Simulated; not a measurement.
**Structure search: one NiGe3 candidate**

Method: DFT PBE, scalar-relativistic, plane waves, PAW. Cutoff 420 eV, Gaussian smearing, Γ-centred meshes. Cell and atoms relax first on a coarse mesh, the cell is then made exact in the group found at 0.06 to 0.08 Å, and last on a converged mesh; the steps can't lower the symmetry of their start. Collinear spin, starting moments Ni 2.0 μB; the moments died out early, so the last step has no spin.

The guess for NiGe3 was made by a generator: species swapped into a database cell of MnFe3 (P4/mmm, No. 123), with Ni on the Mn sites and Ge on the Fe sites. Lengths were set from tabulated atomic sizes, so they are only a guess.

```yaml
crystal:
  lattice:
    - [3.20320, 0.00000, 0.00000]
    - [0.00000, 3.20320, 0.00000]
    - [0.00000, 0.00000, 6.49163]
  atoms:
    - { symbol: Ni, position: [0.50000, 0.50000, 0.50000] }
    - { symbol: Ge, position: [0.00000, 0.00000, 0.74742] }
    - { symbol: Ge, position: [0.00000, 0.00000, 0.25258] }
    - { symbol: Ge, position: [0.50000, 0.50000, 0.00000] }
```

Energies over the elements count from the elements' standard structures at the same level, with no fitted energy shifts.

Problem. Describe the relaxed structure.

Solution. The symmetry stays P4/mmm (No. 123). The volume per atom shrinks by 2.0 %, from 16.7 to 16.3 Å³. The shortest distance goes from 2.78 Å (Ni–Ge) to 2.57 Å (Ni–Ge). The ratio c/a of the conventional cell changes by a factor of 1.25. Conventional cell: a = 2.955 Å, c = 7.474 Å. Ni has 8 Ge at 2.57 Å and 4 Ni at 2.96 Å; Ge on a site of symmetry 4mm is surrounded by 4 Ni at 2.57 Å and 9 Ge at 2.96–3.06 Å; around Ge on a site of symmetry 4/mmm lie 12 Ge at 2.96–3.06 Å.

```
Ni Ge
1.0
     2.95515    0.00000    0.00000
     0.00000    2.95515    0.00000
     0.00000    0.00000    7.47425
Ni Ge
1 3
Direct
  0.50000 0.50000 0.50000
  0.00000 0.00000 0.70103
  0.00000 0.00000 0.29897
  0.50000 0.50000 0.00000
```

Problem. Give its energy and gap.

Solution. The energy over the elements is +0.09 eV/atom and the gap on the 12×12×6 mesh of the 4-atom cell is 0 eV (a metal).

It can't be a ground state, since the elements alone are lower.

The last run used Gaussian smearing of 0.10 eV. Trial moments died out on the coarse mesh, so the last step has no spin; another magnetic start might hold. A structure relaxed within its symmetry needn't be a true minimum. Another cell of the same search, in P4/mmm, lies 80 meV/atom lower, so this cell isn't the stable form at this level.

Time and hardware: 3 of the runs behind this (PBE cell relaxation; inputs of 4 atoms) took 50 s to 1.9 min of wall time each, on one thread of Intel Xeon Platinum 8259CL (Skylake/Cascade Lake). Launch command: `dft run input.yaml --threads 1 --pin off --max-ram 2560MiB --backend cpu --events-out ev --progress --plain --runs-dir out`. The hosts were shared, and the program was a development build.
